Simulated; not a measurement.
Input

```yaml
crystal:
  lattice:
    - [4.7892820469, 0.0, 0.0]
    - [-2.3946410235, 4.1476399185, 0.0]
    - [0.0, 0.0, 2.8606761052]
  atoms:
    - { symbol: Au, position: [1.0, 1.0, 0.0] }
    - { symbol: Au, position: [0.3333333333, 0.6666666667, 0.5] }
    - { symbol: Au, position: [0.6666666667, 0.3333333333, 0.5] }
hamiltonian:
  xc: lda
  pseudopotentials:
    kind: paw
    paw:
      Au: "pseudopotentials/Au.paw"
basis:
  ecutwfc: 420
  fft_grid_basis: typed
kpoints:
  mp_grid: { grid: [11, 11, 15], shift: [0, 0, 0] }
magnetization:
  spin_polarized: false
scf:
  occupations: { method: fermi_dirac, width: 0.1 }
output:
  stress: true
  write_density: true
  write_potential: true
  elf: true
  volumetric_format: npy
```

Output

```
Warning: the record states the generating functional pbe (its physics header spells it `PBE`), which answers neither for hamiltonian.xc's functional nor for the lda family's — results may be inconsistent (PPs are generated against a specific XC)
Engine: dft, aarch64-unknown-linux-gnu
Pseudopotentials: kind: paw
Pseudopotential: Au, paw, valence charge 19, recommended cutoff 420 eV (normal) 
Functional definition: SPW92
  exchange = slater_x
  correlation = pw_c
Crystal: 3 atoms, lattice volume = 56.825 Å³
Basis set: ecut = 420 eV, 1125 PW (Γ)
Bands: 35, of which v1, the nominal top of the filled ones, is band 29 counted from 1 (28 counted from 0)
Symmetry: 24 space group operations
Space group: P6/mmm (ITA 191), of the structure as read, at distance tolerance 3.8e-5 Å
k-points: 128 of 1815
Non-local potential: Au, projectors of the file, l = 0: 3, l = 1: 2, l = 2: 2, l = 3: 1
PAW form: soft (Blöchl's): semilocal exchange-correlation on the pseudo side does not see the compensation charge
PAW frozen core: Au, regenerated for the run's functional, and the local potential with it (the file was generated under x = pbe(κ = 0.804, μ = 0.2195149727645171), c = pbe(β = 0.06672455060314922))
PAW one-centre angular grid: Au, 590 points (default); XC on 64 Gauss nodes
Initial density: superposition of atomic densities (neutral atoms: chi_scale 0, normalization atom), corrected by the library's trained network
Initial wavefunctions: pseudopotential atomic-orbital guess
Functional: x = slater, c = lda
SCF iter   1: F=—  HF=-38594.313196 eV  |F-HF|=—  |Δ(HF+E_count)|=         —  Δρ=8.30e-3  dr2=2.70e-2  ethr=1.77e-3  ⟨swp⟩=5.7  Hψ=15670  notcnv=0  defer=23
SCF iter   2: F=—  HF=-38594.308364 eV  |F-HF|=—  |Δ(HF+E_count)|=   4.83e-3  Δρ=3.89e-3  dr2=4.71e-3  ethr=4.73e-5  ⟨swp⟩=2.1  Hψ=7598  notcnv=0  defer=25
SCF iter   3: F=—  HF=-38594.306730 eV  |F-HF|=—  |Δ(HF+E_count)|=   1.63e-3  Δρ=7.07e-4  dr2=1.13e-4  ethr=8.27e-6  ⟨swp⟩=2.0  Hψ=5755  notcnv=0  defer=25
SCF iter   4: F=—  HF=-38594.306714 eV  |F-HF|=—  |Δ(HF+E_count)|=   1.64e-5  Δρ=1.05e-4  dr2=3.66e-6  ethr=1.98e-7  ⟨swp⟩=2.2  Hψ=7098  notcnv=0  defer=25
SCF iter   5: F=—  HF=-38594.306712 eV  |F-HF|=—  |Δ(HF+E_count)|=   1.50e-6  Δρ=2.00e-5  dr2=2.52e-7  ethr=6.41e-9  ⟨swp⟩=2.7  Hψ=8022  notcnv=0  defer=25
SCF iter   6: F=-38594.306712 eV  HF=-38594.306712 eV  |F-HF|=8.88e-9  |Δ(HF+E_count)|=   3.35e-8  Δρ=4.57e-6  dr2=1.61e-8  ethr=1.75e-10  ⟨swp⟩=10.4  Hψ=27371  notcnv=0
SCF 1 converged in 6 iterations: F = -38594.306712 eV  dr2 = 1.61e-8
SCF converged after 6 iterations
Free energy (F): -38594.306712 eV
Harris-Foulkes:  -38594.306712 eV  (|F-HF|=8.88e-9)
Internal energy: -38594.275313 eV  (E = F + TS)
E sigma→0 (E₀):  -38594.291013 eV
Entropy (-TS):   -0.031399 eV (-10.466 meV/atom)
Fermi energy:    17.430144 eV
--- Per-component energies (eV) ---
  E_band       = -778.381280
  E_kinetic    = 1809.717695
  E_local      = -5624.438292  (includes V_loc(G=0)·N_el)
  E_nonlocal   = 244.792534
  E_hartree    = 2357.030461
  E_xc         = -676.775172
  E_vxc        = -820.637800  (∫ρ·V_xc dr)
  E_paw        = -28270.545049  (= ΣΔE_a)
  E_vpaw       = -1101.882569  (= ΣTr[D̂ρ^β])
  E_aug_tail   = 0.003973  (compensation charges beyond the density's cutoff)
  E_ewald      = -8435.629616
  E_core_change = 1.568153  (= ΣΔE_core)
  E_smearing   = -0.031399  (= −TS)
  E_closure    = -0.000000  (closes the sum)
  Σ components = -38594.306712   (vs F -38594.306712, Δ=0.00e0)
--- Stress (GPa, compression-positive) ---
      -14.867398       0.000000       0.000000
        0.000000     -14.867398       0.000000
        0.000000       0.000000     -15.690855
  P = ⅓ Tr σ = -15.1419 GPa (-151.419 kbar)
--- Band table (eV; the first three rows and the last of 128) ---
  k-point 0: bands = ["-87.8017", "-87.7901", "-87.7102", "-39.1899", "-39.1899", "-39.0772", "-39.0772", "-39.0426", "-39.0158", "-38.9943", "-38.9943", "-38.9884", "8.5849", "11.3791", "12.4307", "12.8768", "12.9921", "12.9921", "13.1243", "13.1243", "13.6676", "13.6676", "14.3291", "14.3291", "14.3802", "14.3802", "15.7303", "15.7303", "19.9422", "20.7610", "22.4565", "22.4565", "22.4680", "22.4680", "28.6527"]
  k-point 1: bands = ["-87.8015", "-87.7900", "-87.7100", "-39.1894", "-39.1894", "-39.0762", "-39.0762", "-39.0480", "-39.0212", "-38.9944", "-38.9944", "-38.9941", "8.6869", "11.4767", "12.5622", "12.9455", "12.9455", "12.9650", "13.0647", "13.0647", "13.6018", "13.6018", "14.3761", "14.3761", "14.4080", "14.4080", "15.6877", "15.6877", "19.9450", "20.7942", "22.5566", "22.5566", "22.5823", "22.5823", "28.0532"]
  k-point 2: bands = ["-87.8009", "-87.7894", "-87.7094", "-39.1880", "-39.1880", "-39.0732", "-39.0732", "-39.0633", "-39.0365", "-39.0103", "-38.9947", "-38.9947", "8.9836", "11.7531", "12.7872", "12.7872", "12.9036", "12.9036", "12.9468", "13.2315", "13.5113", "13.5113", "14.3496", "14.3496", "14.5674", "14.5674", "15.5867", "15.5867", "19.9595", "20.8972", "22.8038", "22.8038", "22.9377", "22.9377", "26.7015"]
  k-point 127: bands = ["-87.7920", "-87.7909", "-87.7058", "-39.2006", "-39.1568", "-39.1529", "-39.1250", "-39.1067", "-39.1062", "-39.0385", "-38.9978", "-38.9966", "11.3597", "11.9150", "12.1850", "12.4555", "12.6401", "12.8048", "13.0014", "13.4061", "13.9592", "13.9695", "14.4169", "15.5468", "15.6761", "15.9422", "15.9743", "17.9671", "19.1811", "19.9115", "20.7723", "20.7999", "21.5175", "27.7528", "28.6433"]
```

The run behind this (3 atoms in its input) took 8.7 s of wall time on 2 threads (processor not recorded). The program was a development build.
